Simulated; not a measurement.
Surface calculation: bcc Cr (110), 3 layers

The slab is cut from the bcc crystal, the stable phase, as relaxed on PAW files (11.33 Å³/atom), with 16 Å of vacuum and a dipole correction:

```
CELL_PARAMETERS angstrom
2.45040 0.00000 0.00000
-0.81680 2.31025 0.00000
0.00000 0.00000 20.00150
ATOMIC_POSITIONS crystal
Cr 0.00000 0.00000 0.39997
Cr 0.50000 0.50000 0.50000
Cr 0.00000 0.00000 0.60003
```

Computed with an electronic-structure code; functional r²SCAN, scalar-relativistic. Settings: a Γ-centred 16×16×1 k mesh, Fermi–Dirac smearing of 0.08 eV, spin-polarised from start moments Cr1 2, Cr2 2, Cr3 2 μB. Methods: LAPW: all electrons, basis error target 1 meV/atom; PAW: frozen-core files, cutoff 500 eV.

The bulk energy comes from a cell in the slab's orientation on a 16×16×9 mesh. The surface energy is (E(slab) − N·E(bulk))/2A at zero smearing, the mean of both faces; thin slabs carry quantum-size effects.

Antiferromagnetic order, which Cr and Mn prefer near zero pressure, wasn't tried. The start moments died away, and the runs ended non-magnetic. The PAW files were made under PBE.

Task: As cut, the LAPW slab lies 2.633 eV above 3 atoms of bulk. What surface energy is that?

Result: Over two faces of 5.66 Å² it is 232.5 meV/Å², and times 16.02 J/m² per eV/Å² that gives γ = 3.726 J/m².

Task: What do relaxation and the other method give, and what work function comes out?

Result: 

```json
{"method": "LAPW", "γ as cut (J/m²)": "3.726", "γ relaxed (J/m²)": "3.678", "Φ as cut (eV)": "5.00", "Φ relaxed (eV)": "4.97"}
{"method": "PAW", "γ as cut (J/m²)": "3.724", "γ relaxed (J/m²)": "3.677", "Φ as cut (eV)": "5.00", "Φ relaxed (eV)": "4.97"}
```

Task: How do the spacings between the planes relax?

Result: From the bottom face up: d12 -3.3 % of 2.001 Å, d23 -3.3 % of 2.001 Å.

Task: What changes if the vacuum is set to 11 Å?

Result: LAPW then gives: no gap, work function 4.97 eV; PAW: no gap, work function 4.97 eV. The program warns that the vacuum is too thin.

Task: What changes if the images along the normal are cut off in place of the dipole correction?

Result: LAPW then gives: no gap, work function 4.97 eV.

Run times: 9 timed runs behind this (inputs of 2 to 3 atoms) needed 98 s to 12 min of wall time each (median 8.3 min), on 2 threads of Arm Neoverse V1. Launch command: `dft run input.yaml --threads 2 --pin off --max-ram 6144MiB --backend cpu --events-out ev --progress --plain --runs-dir out`. The hosts were shared, so the times are rough. The program was a development build.
